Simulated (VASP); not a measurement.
# BeSe in VASP: one cell, several levels of theory

Zincblende BeSe, under -2.0 % biaxial strain in x and y, free along z is computed at one geometry. Runs: PBE, r2SCAN. The results are then set beside those of the unnamed code for the same cell.

The runs shown are made with VASP 6.6.1. PAW datasets, plane waves. Calculated at 0 K for a non-magnetic cell.

## (1) The cell

The cell comes from an earlier relaxation with r2SCAN in another program, then strained, with the atoms relaxed again.

Space group I-4m2 (No. 119), tetragonal; a = 3.577 Å, c = 5.241 Å in the conventional setting, 16.76 Å³ an atom. Be has 4 Se at 2.22 Å; Se has 4 Be at 2.22 Å.

Coordinates:

Space group I-4m2 (No. 119). a = 3.577 Å, b = 3.577 Å, c = 5.241 Å, α = 90.00°, β = 90.00°, γ = 90.00°
```
atom  site  symmetry       x       y       z
  Be    2a      -4m2  0.0000  0.0000  0.0000
  Se    2d      -4m2  0.5000  0.0000  0.2500
```

## (2) Single point with PBE

INCAR reads:

```
ENCUT = 520.000000
SIGMA = 0.020000
EDIFF = 1.00e-07
GGA = PE
PREC = Accurate
IBRION = -1
ISIF = 2
ISMEAR = -1
NBANDS = 11
NELM = 120
NSW = 0
LASPH = .TRUE.
LCHARG = .FALSE.
LWAVE = .FALSE.
LREAL = .FALSE.
```

KPOINTS reads:

```
KPOINTS created by Atomic Simulation Environment
0
Gamma
8 8 8
0 0 0
```

KPOINTS_OPT reads:

```
special points
7
Reciprocal
0.0000000000 0.0000000000 0.0000000000 1
-0.5000000000 -0.5000000000 0.0000000000 1
-0.3750000000 -0.3750000000 0.2500000000 1
-0.3750000000 0.0000000000 0.3750000000 1
0.0000000000 0.0000000000 0.5000000000 1
-0.5000000000 -0.2500000000 0.2500000000 1
0.0000000000 0.5000000000 0.5000000000 1
```

POSCAR reads:

```
Be Se
 1.0000000000000000
     0.0000000000000000    2.5294146670000002    2.6202697862000002
     2.5294146670000002    0.0000000000000000    2.6202697862000002
     2.5294146670000002    2.5294146670000002    0.0000000000000000
 Be  Se
   1   1
Cartesian
  0.0000000000000000  0.0000000000000000  0.0000000000000000
  1.2647073335000001  1.2647073335000001  1.3101348930999999
```

The run uses the recommended PBE PAW datasets (8 valence electrons a neutral cell).

Run with:

```sh
$ mpirun -np 1 vasp_std
```

Standard output, without the iteration lines:

```text
POSCAR found type information on POSCAR BeSe
 POSCAR found :  2 types and       2 ions
 LDA part: xc-table for (Slater+PW92), standard interpolation
 POSCAR, INCAR and KPOINTS ok, starting setup
 FFT: planning ... GRIDC
 FFT: planning ... GRID_SOFT
 FFT: planning ... GRID
 WAVECAR not read
 entering main loop
 Start KPOINTS_OPT (optional k-point list driver)
k-point batch [1-7\7]
```

OSZICAR:

```text
N       E                     dE             d eps       ncg     rms          rms(c)
DAV:   1     0.209032127188E+02    0.20903E+02   -0.35541E+03  1298   0.604E+02
DAV:   2    -0.783845890381E+01   -0.28742E+02   -0.27601E+02  1727   0.109E+02
DAV:   3    -0.896433737823E+01   -0.11259E+01   -0.11242E+01  1682   0.218E+01
DAV:   4    -0.896863853135E+01   -0.43012E-02   -0.43009E-02  1542   0.154E+00
DAV:   5    -0.896865169427E+01   -0.13163E-04   -0.13163E-04  1626   0.848E-02    0.346E+00
DAV:   6    -0.887489411897E+01    0.93758E-01   -0.50829E-02  1508   0.119E+00    0.214E+00
DAV:   7    -0.883934323474E+01    0.35551E-01   -0.95146E-02  1607   0.161E+00    0.252E-01
DAV:   8    -0.884051912282E+01   -0.11759E-02   -0.29528E-03  1442   0.324E-01    0.333E-02
DAV:   9    -0.884061495102E+01   -0.95828E-04   -0.82296E-05  1728   0.609E-02    0.246E-02
DAV:  10    -0.884063061962E+01   -0.15669E-04   -0.20248E-05  1466   0.260E-02    0.700E-03
DAV:  11    -0.884063138861E+01   -0.76900E-06   -0.24103E-06  1674   0.805E-03    0.248E-03
DAV:  12    -0.884063145005E+01   -0.61439E-07   -0.18016E-07  1559   0.260E-03
   1 F= -.88406315E+01 E0= -.88406315E+01  d E =-.524733E-11
       N       E                     dE             ncg
DAV:   1     0.673391114248E+03   -0.19086E+04      154
DAV:   2     0.472906831465E+03   -0.20048E+03      207
DAV:   3     0.466169578753E+03   -0.67373E+01      212
DAV:   4     0.466144630234E+03   -0.24949E-01      183
DAV:   5     0.466144553610E+03   -0.76624E-04      217
DAV:   6     0.466144553297E+03   -0.31262E-06      194
DAV:   7     0.466144553296E+03   -0.16153E-08      214
```

The lines after F= are the extra pass for the points of KPOINTS_OPT, at fixed density; their E is not a total energy.

Parts of OUTCAR:

```text
k-points           NKPTS =     59   k-points in BZ     NKDIM =     59   number of bands    NBANDS=     11

   NELECT =       8.0000    total number of electrons

   dimension x,y,z NGX =    28 NGY =   28 NGZ =   28
   dimension x,y,z NGXF=    56 NGYF=   56 NGZF=   56

  energy-cutoff  :      520.00
  volume of cell :       33.53
      direct lattice vectors                 reciprocal lattice vectors
     0.000000000  2.529414667  2.620269786    -0.197674192  0.197674192  0.190820046
     2.529414667  0.000000000  2.620269786     0.197674192 -0.197674192  0.190820046
     2.529414667  2.529414667  0.000000000     0.197674192  0.197674192 -0.190820046

 k-points in reciprocal lattice and weights: KPOINTS created by Atomic Simulation Env
   0.00000000  0.00000000  0.00000000       0.002
   0.12500000  0.00000000  0.00000000       0.016
   0.25000000  0.00000000  0.00000000       0.016
   0.37500000  0.00000000  0.00000000       0.016
   0.50000000  0.00000000  0.00000000       0.008
   0.12500000  0.12500000  0.00000000       0.004
   0.25000000  0.12500000  0.00000000       0.016
   0.37500000  0.12500000  0.00000000       0.016
[... 51 more k-points ...]

 E-fermi :   3.9765

 k-point     1 :       0.0000    0.0000    0.0000
  band No.  band energies     occupation
      1     -10.3936      2.00000
      2       3.3639      2.00000
      3       3.5711      2.00000
      4       3.5711      2.00000
      5       7.9705      0.00000
      6       8.4938      0.00000
      7       8.4938      0.00000
      8       8.5632      0.00000
      9      15.5715      0.00000
     10      15.6548      0.00000
     11      16.4743      0.00000

 k-point     2 :       0.1250    0.0000    0.0000
  band No.  band energies     occupation
      1     -10.2365      2.00000
      2       2.1675      2.00000
      3       3.2027      2.00000
      4       3.3737      2.00000
      5       8.1169      0.00000
      6       8.8543      0.00000
      7       8.8858      0.00000
      8       9.7264      0.00000
      9      14.7840      0.00000
     10      15.4154      0.00000
     11      15.7805      0.00000

 k-point     3 :       0.2500    0.0000    0.0000
  band No.  band energies     occupation
      1      -9.8081      2.00000
      2       0.0488      2.00000
      3       2.7396      2.00000
      4       2.9871      2.00000
      5       8.0044      0.00000
      6       9.3940      0.00000
      7       9.4613      0.00000
      8      11.9439      0.00000
      9      14.6509      0.00000
     10      14.9227      0.00000
     11      15.6707      0.00000

 k-point     4 :       0.3750    0.0000    0.0000
  band No.  band energies     occupation
      1      -9.2774      2.00000
      2      -1.6342      2.00000
      3       2.3732      2.00000
      4       2.6807      2.00000
      5       7.8796      0.00000
      6       9.4567      0.00000
      7       9.6430      0.00000
      8      13.3458      0.00000
      9      15.8180      0.00000
     10      16.0275      0.00000
     11      16.3570      0.00000

 k-point     5 :       0.5000    0.0000    0.0000
  band No.  band energies     occupation
      1      -9.0095      2.00000
      2      -2.3006      2.00000
      3       2.2399      2.00000
      4       2.5697      2.00000
      5       7.8280      0.00000
      6       9.3985      0.00000
      7       9.6115      0.00000
      8      13.5611      0.00000
      9      17.0537      0.00000
     10      17.7162      0.00000
     11      18.1347      0.00000

 k-point     6 :       0.1250    0.1250    0.0000
  band No.  band energies     occupation
      1     -10.1949      2.00000
      2       2.2602      2.00000
      3       2.9704      2.00000
      4       2.9704      2.00000
      5       8.0378      0.00000
      6       9.3248      0.00000
      7       9.4662      0.00000
      8       9.4662      0.00000
      9      13.2739      0.00000
     10      16.2438      0.00000
     11      16.7861      0.00000

 k-point     7 :       0.2500    0.1250    0.0000
  band No.  band energies     occupation
      1      -9.8649      2.00000
      2       0.6790      2.00000
      3       2.5085      2.00000
      4       2.5211      2.00000
      5       8.1893      0.00000
      6       9.3948      0.00000
      7      10.3030      0.00000
      8      10.7406      0.00000
      9      13.4066      0.00000
     10      16.4351      0.00000
     11      16.7020      0.00000

[... the tables of k-points 8 to 59 left out ...]

  Total        0.8307710      0.8307710      0.2014072      0.0000000     -0.0000000      0.0000000
  in kB       39.6986582     39.6986582      9.6243094      0.0000000     -0.0000000      0.0000000
  external PRESSURE =      29.6738753 kB  Pullay stress =       0.0000000 kB

 POSITION                                       TOTAL-FORCE (eV/Angst)
 -----------------------------------------------------------------------------------
      0.00000      0.00000      0.00000         0.000000      0.000000      0.000000
      1.26471      1.26471      1.31013        -0.000000     -0.000000     -0.000000
 -----------------------------------------------------------------------------------
    total drift:                                0.000000      0.000000      0.000000

  FREE ENERGIE OF THE ION-ELECTRON SYSTEM (eV)
  ---------------------------------------------------
  free  energy   TOTEN  =        -8.8406314501 eV

  energy  without entropy=       -8.8406314500  energy(sigma->0) =       -8.84063145
```

Hardware: 1 MPI rank of Intel Xeon Platinum 8488C, shared host.

The levels at the points of KPOINTS_OPT are read from vasprun.xml.

Near the gap, in eV above the top of the last filled band v; c is the band after it:

| point | v−1 | v | c | c+1 |
| --- | --- | --- | --- | --- |
| Γ | 0.00 | 0.00 | 4.40 | 4.92 |
| X | -2.59 | -2.59 | 2.69 | 4.35 |
| U | -4.15 | -2.14 | 3.88 | 7.11 |
| K | -4.18 | -2.42 | 3.56 | 6.62 |
| L | -1.33 | -1.00 | 4.26 | 5.83 |
| W | -3.92 | -3.44 | 6.19 | 7.31 |

The PBE gap is 2.44 eV and indirect (Γ to (0.50, 0.00, 0.50)), with 4.40 eV as the least direct one. Pressure: 2.97 GPa; the forces vanish within 0.01 eV/Å.

## (3) r2SCAN at this geometry

INCAR reads:

```
ENCUT = 520.000000
SIGMA = 0.010000
EDIFF = 1.00e-07
ALGO = Normal
METAGGA = R2SCAN
PREC = Accurate
IBRION = -1
ISIF = 2
ISMEAR = 0
NBANDS = 11
NELM = 120
NSW = 0
LASPH = .TRUE.
LCHARG = .FALSE.
LWAVE = .FALSE.
LREAL = .FALSE.
```

KPOINTS is that of step 2.

KPOINTS_OPT is that of step 2.

POSCAR is that of step 2.

Run with:

```sh
$ mpirun -np 1 vasp_std
```

Printed to the terminal (iteration lines stand in OSZICAR):

```text
POSCAR found type information on POSCAR BeSe
 POSCAR found :  2 types and       2 ions
 -----------------------------------------------------------------------------
|                                                                             |
|                                                                             |
|     You enforced a specific xc type in the INCAR file but a different       |
|     I HOPE YOU KNOW WHAT YOU ARE DOING!                                     |
|                                                                             |
 -----------------------------------------------------------------------------

 LDA part: xc-table for (None), standard interpolation
 POSCAR, INCAR and KPOINTS ok, starting setup
 FFT: planning ... GRIDC
 FFT: planning ... GRID_SOFT
 FFT: planning ... GRID
 WAVECAR not read
 entering main loop
 Start KPOINTS_OPT (optional k-point list driver)
k-point batch [1-7\7]
```

OSZICAR:

```text
N       E                     dE             d eps       ncg     rms          rms(c)
DAV:   1     0.943560634133E+01    0.94356E+01   -0.36752E+03  1298   0.622E+02
DAV:   2    -0.206191376525E+02   -0.30055E+02   -0.28844E+02  1710   0.113E+02
DAV:   3    -0.217962812260E+02   -0.11771E+01   -0.11754E+01  1660   0.229E+01
DAV:   4    -0.218006015709E+02   -0.43203E-02   -0.43201E-02  1543   0.157E+00
DAV:   5    -0.218006148943E+02   -0.13323E-04   -0.13323E-04  1633   0.886E-02    0.383E+00
DAV:   6    -0.205116195637E+02    0.12890E+01   -0.26425E-01  1367   0.334E+00    0.267E+00
DAV:   7    -0.205120922429E+02   -0.47268E-03   -0.11682E-01  1543   0.235E+00    0.287E-01
DAV:   8    -0.205133439897E+02   -0.12517E-02   -0.23812E-03  1696   0.341E-01    0.134E-01
DAV:   9    -0.205139238475E+02   -0.57986E-03   -0.67740E-04  1520   0.201E-01    0.513E-02
DAV:  10    -0.205139189305E+02    0.49169E-05   -0.36162E-05  1661   0.475E-02    0.163E-02
DAV:  11    -0.205139200685E+02   -0.11380E-05   -0.54156E-06  1533   0.105E-02    0.524E-03
DAV:  12    -0.205139207529E+02   -0.68432E-06   -0.31381E-07  1559   0.423E-03    0.811E-04
DAV:  13    -0.205139206929E+02    0.59917E-07   -0.18345E-08   873   0.101E-03
   1 F= -.20513921E+02 E0= -.20513921E+02  d E =-.131304E-27
       N       E                     dE             ncg
DAV:   1     0.662260953090E+03   -0.19197E+04      154
DAV:   2     0.450076487880E+03   -0.21218E+03      199
DAV:   3     0.442914585600E+03   -0.71619E+01      212
DAV:   4     0.442888193116E+03   -0.26392E-01      188
DAV:   5     0.442888117665E+03   -0.75452E-04      206
DAV:   6     0.442888117357E+03   -0.30726E-06      196
DAV:   7     0.442888117356E+03   -0.11947E-08      217
```

OUTCAR, selected sections:

```text
k-points           NKPTS =     59   k-points in BZ     NKDIM =     59   number of bands    NBANDS=     11

   NELECT =       8.0000    total number of electrons

   dimension x,y,z NGX =    28 NGY =   28 NGZ =   28
   dimension x,y,z NGXF=    56 NGYF=   56 NGZF=   56

  energy-cutoff  :      520.00
  volume of cell :       33.53
      direct lattice vectors                 reciprocal lattice vectors
     0.000000000  2.529414667  2.620269786    -0.197674192  0.197674192  0.190820046
     2.529414667  0.000000000  2.620269786     0.197674192 -0.197674192  0.190820046
     2.529414667  2.529414667  0.000000000     0.197674192  0.197674192 -0.190820046

 k-points in reciprocal lattice and weights: KPOINTS created by Atomic Simulation Env
   0.00000000  0.00000000  0.00000000       0.002
   0.12500000  0.00000000  0.00000000       0.016
   0.25000000  0.00000000  0.00000000       0.016
   0.37500000  0.00000000  0.00000000       0.016
   0.50000000  0.00000000  0.00000000       0.008
   0.12500000  0.12500000  0.00000000       0.004
   0.25000000  0.12500000  0.00000000       0.016
   0.37500000  0.12500000  0.00000000       0.016
[... 51 more k-points ...]

 E-fermi :   3.4034

 k-point     1 :       0.0000    0.0000    0.0000
  band No.  band energies     occupation
      1     -11.1744      2.00000
      2       3.1150      2.00000
      3       3.3303      2.00000
      4       3.3303      2.00000
      5       8.4946      0.00000
      6       8.8325      0.00000
      7       8.8325      0.00000
      8       8.8920      0.00000
      9      15.9795      0.00000
     10      16.3438      0.00000
     11      16.8739      0.00000

 k-point     2 :       0.1250    0.0000    0.0000
  band No.  band energies     occupation
      1     -11.0091      2.00000
      2       1.9269      2.00000
      3       2.9557      2.00000
      4       3.1335      2.00000
      5       8.5446      0.00000
      6       9.2056      0.00000
      7       9.2336      0.00000
      8      10.1527      0.00000
      9      15.1878      0.00000
     10      15.8416      0.00000
     11      16.5286      0.00000

 k-point     3 :       0.2500    0.0000    0.0000
  band No.  band energies     occupation
      1     -10.5583      2.00000
      2      -0.2548      2.00000
      3       2.4832      2.00000
      4       2.7426      2.00000
      5       8.3976      0.00000
      6       9.7528      0.00000
      7       9.8321      0.00000
      8      12.4681      0.00000
      9      15.0860      0.00000
     10      15.3522      0.00000
     11      16.3735      0.00000

 k-point     4 :       0.3750    0.0000    0.0000
  band No.  band energies     occupation
      1      -9.9994      2.00000
      2      -2.0083      2.00000
      3       2.1057      2.00000
      4       2.4287      2.00000
      5       8.2532      0.00000
      6       9.7986      0.00000
      7      10.0010      0.00000
      8      13.9149      0.00000
      9      16.4503      0.00000
     10      16.5465      0.00000
     11      16.9897      0.00000

 k-point     5 :       0.5000    0.0000    0.0000
  band No.  band energies     occupation
      1      -9.7171      2.00000
      2      -2.7052      2.00000
      3       1.9677      2.00000
      4       2.3143      2.00000
      5       8.1946      0.00000
      6       9.7302      0.00000
      7       9.9578      0.00000
      8      14.1231      0.00000
      9      17.8095      0.00000
     10      18.3528      0.00000
     11      18.8182      0.00000

 k-point     6 :       0.1250    0.1250    0.0000
  band No.  band energies     occupation
      1     -10.9653      2.00000
      2       2.0214      2.00000
      3       2.7282      2.00000
      4       2.7282      2.00000
      5       8.3952      0.00000
      6       9.7810      0.00000
      7       9.8367      0.00000
      8       9.8367      0.00000
      9      13.6794      0.00000
     10      16.9918      0.00000
     11      17.2017      0.00000

 k-point     7 :       0.2500    0.1250    0.0000
  band No.  band energies     occupation
      1     -10.6180      2.00000
      2       0.3973      2.00000
      3       2.2572      2.00000
      4       2.2709      2.00000
      5       8.5402      0.00000
      6       9.8022      0.00000
      7      10.7118      0.00000
      8      11.1325      0.00000
      9      13.9068      0.00000
     10      16.8985      0.00000
     11      17.4765      0.00000

[... the tables of k-points 8 to 59 left out ...]

  Total        0.7226471      0.7226471      0.0669088      0.0000000     -0.0000000      0.0000000
  in kB       34.5319227     34.5319227      3.1972568      0.0000000     -0.0000000      0.0000000
  external PRESSURE =      24.0870341 kB  Pullay stress =       0.0000000 kB

 POSITION                                       TOTAL-FORCE (eV/Angst)
 -----------------------------------------------------------------------------------
      0.00000      0.00000      0.00000         0.000000      0.000000     -0.000000
      1.26471      1.26471      1.31013        -0.000000     -0.000000      0.000000
 -----------------------------------------------------------------------------------
    total drift:                                0.000000      0.000000      0.000000

  FREE ENERGIE OF THE ION-ELECTRON SYSTEM (eV)
  ---------------------------------------------------
  free  energy   TOTEN  =       -20.5139206929 eV

  energy  without entropy=      -20.5139206929  energy(sigma->0) =      -20.51392069
```

Hardware: 1 MPI rank of Intel Xeon Platinum 8488C, shared host.

The levels at the points of KPOINTS_OPT are read from vasprun.xml.

Band energies at the special points (eV, zero at the top of v, the last band that the electrons fill by count):

| point | v−1 | v | c | c+1 |
| --- | --- | --- | --- | --- |
| Γ | 0.00 | 0.00 | 5.16 | 5.50 |
| X | -2.65 | -2.65 | 3.18 | 4.83 |
| U | -4.24 | -2.19 | 4.39 | 7.71 |
| K | -4.27 | -2.48 | 4.06 | 7.21 |
| L | -1.36 | -1.02 | 4.86 | 6.40 |
| W | -4.02 | -3.49 | 6.70 | 8.07 |

The r2SCAN gap is 2.91 eV and indirect (Γ to (0.00, 0.50, 0.50)), with 5.16 eV as the least direct one. The pressure is 2.41 GPa; the forces vanish within 0.01 eV/Å.

## (4) What came out

| level | gap (eV) | pressure (GPa) | unnamed code: gap (eV) | unnamed code: pressure (GPa) |
| --- | --- | --- | --- | --- |
| PBE | 2.44 | 2.97 | 2.45 | 2.76 |
| r2SCAN | 2.91 | 2.41 | 2.92 | 2.11 |

What this shows: The gap spans 2.44 eV (PBE) to 2.91 eV (r2SCAN). The pressure is highest with PBE (3.0 GPa) and lowest with r2SCAN (2.4 GPa), which orders the cells that they would relax to. The two programs agree on the gap within 0.02 eV, far less than the spread between functionals. Each program uses its own PAW datasets and cutoff. VASP's cell holds 8 valence electrons and the unnamed code's 18.

Wall times with 2 atoms in the input: PBE single point, 17 s; r2SCAN single point, 61 s. They ran on one MPI rank of Intel Xeon Platinum 8488C. Each time covers all that its run computed. The machines were shared with other jobs.
